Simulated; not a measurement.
**Hf3F2: start and end of a relaxation**

The guess for Hf3F2 was proposed by analogy with related compounds (P6_3/mmc, No. 194). Its size is a guess.

POSCAR.start

```
Hf F
1.0
     3.20000    0.00000    0.00000
    -1.60000    2.77128    0.00000
     0.00000    0.00000   19.20000
Hf F
6 4
Direct
  0.66667 0.33333 0.88000
  0.33333 0.66667 0.12000
  0.33333 0.66667 0.38000
  0.66667 0.33333 0.62000
  0.00000 0.00000 0.75000
  0.00000 0.00000 0.25000
  0.33333 0.66667 0.94200
  0.66667 0.33333 0.05800
  0.66667 0.33333 0.44200
  0.33333 0.66667 0.55800
```

The calculation used DFT PBE, scalar-relativistic, plane waves, PAW. Cutoff 420 eV, Gaussian smearing, Γ-centred meshes. Cell and atoms relax first on a coarse mesh, the cell is then made exact in the group found at 0.06 to 0.08 Å, and last on a converged mesh; the steps can't lower the symmetry of their start. No spin polarisation.

POSCAR.end

```
Hf F
1.0
     3.21545    0.00000    0.00000
    -1.60772    2.78466    0.00000
     0.00000    0.00000   20.93663
Hf F
6 4
Direct
  0.66667 0.33333 0.86721
  0.33333 0.66667 0.13279
  0.33333 0.66667 0.36721
  0.66667 0.33333 0.63279
  0.00000 0.00000 0.75000
  0.00000 0.00000 0.25000
  0.33333 0.66667 0.93128
  0.66667 0.33333 0.06872
  0.66667 0.33333 0.43128
  0.33333 0.66667 0.56872
```

The symmetry stays P6_3/mmc (No. 194). The volume per atom grows by 10.1 %, from 17.0 to 18.7 Å³. The shortest distance goes from 2.20 Å (Hf–F) to 2.29 Å (Hf–F).

```
Volume per atom                             : 18.7 Å³
Density                                     : 10.2 g/cm³
Energy over the elements                    : −1.72 eV/atom
Gap on the 12×12×2 mesh of the 10-atom cell : 0 eV (a metal)
```

Energies over the elements count from the elements' standard structures at the same level (F₂ as a molecule), with no fitted energy shifts. A negative formation energy is needed for stability but isn't enough: competing phases decide.

The last run used Gaussian smearing of 0.10 eV. No dispersion correction is applied, so the spacing and binding between layers, chains or molecules are poorly described. These runs have no spin–orbit coupling, which can matter for Hf. Symmetry constrained the relaxation, so the result can be a saddle point.

Timing: of two of the runs behind this (PBE cell relaxation; inputs of 10 atoms), the shorter took 80 s of wall time and the longer 16 min, on one thread of Intel Xeon at 2.5 GHz (Skylake/Cascade Lake). Launch command: `dft run input.yaml --threads 1 --pin off --max-ram 2560MiB --backend cpu --events-out ev --progress --plain --runs-dir out`. The hosts were shared, and the program was a development build.
